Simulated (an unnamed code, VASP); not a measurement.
**PbS2: VASP beside the unnamed code**

INCAR

```
SYSTEM = PbS2
ALGO = Normal
EDIFF = 1E-6
ENCUT = 520
GGA = PE
ISIF = 2
ISMEAR = -1
LASPH = .TRUE.
LCHARG = .FALSE.
LREAL = .FALSE.
LWAVE = .FALSE.
NBANDS = 20
NELM = 100
PREC = Accurate
SIGMA = 0.02
```

The input KPOINTS:

```
k-points
0
G
  8 8 8
  0 0 0
```

Contents of POSCAR:

```
PbS2
1.0
    1.9098773987      1.1026682303      5.8112818035
   -1.9098773987      1.1026682303      5.8112818035
    0.0000000000     -2.2053364605      5.8112818035
Pb S
1 2
Direct
    0.0000000000      0.0000000000      0.0000000000
    0.2461222746      0.2461222746      0.2461222746
    0.7538777254      0.7538777254      0.7538777254
```

Input for the unnamed code:

```yaml
crystal:
  lattice:
    - [1.9098773987, 1.1026682303, 5.8112818035]
    - [-1.9098773987, 1.1026682303, 5.8112818035]
    - [0.0, -2.2053364605, 5.8112818035]
  atoms:
    - { symbol: Pb, position: [0.0, 0.0, 0.0] }
    - { symbol: S, position: [0.2461222746, 0.2461222746, 0.2461222746] }
    - { symbol: S, position: [0.7538777254, 0.7538777254, 0.7538777254] }
kpoints:
  mp_grid: { grid: [8, 8, 8] }
  band_path:
    path:
      - [0.0, 0.0, 0.0]
      - [0.5, 0.5, 0.5]
      - [0.8100266911, 0.1899733089, 0.5]
      - [0.5, -0.1899733089, 0.1899733089]
      - [0.5, 0.0, 0.0]
      - [0.3449866544, -0.3449866544, 0.0]
      - [0.6550133456, 0.0, 0.3449866544]
      - [0.5, 0.0, 0.5]
      - [0.1379946618, -0.1379946618, 0.0]
    npoints: 1
hamiltonian:
  xc: pbe
scf:
  occupations: { method: fermi_dirac, width: 0.02 }
  n_extra_bands: 4
output:
  forces: true
  stress: true
  eigenvalues: true
```

Change from the starting cell: uniaxial_z strain -1.5%.

Alike in both runs: task single point; functional PBE; k mesh 8 × 8 × 8; occupations fermi-dirac, width 0.02 eV; no spin polarisation.

```csv
,VASP,unnamed code
version,VASP 6.6.1,unnamed code
potentials or method,"VASP PAW PBE potentials, release 64 (Pb_d, S)","plane waves, PAW"
plane-wave cutoff (eV),520,420
valence electrons in the cell,26,26
```

VASP gave:

* pressure (GPa): 3.1
* largest component of the traceless stress (GPa): 0.06
* rms of the force components (eV/Å): 0.088

Question: Estimate the unnamed code's values.

Answer: Pressure (GPa): 3.2; largest component of the traceless stress (GPa): 0.08; rms of the force components (eV/Å): 0.090.

Atom by atom the forces differ by 0.002 eV/Å (rms over components). The functional is the same, so the differences come from potentials, cutoffs and numerics.

Caveats: spin-orbit coupling is left out, which as a rule narrows the gap of such compounds by several tenths of an eV. A k mesh can miss the band edges.
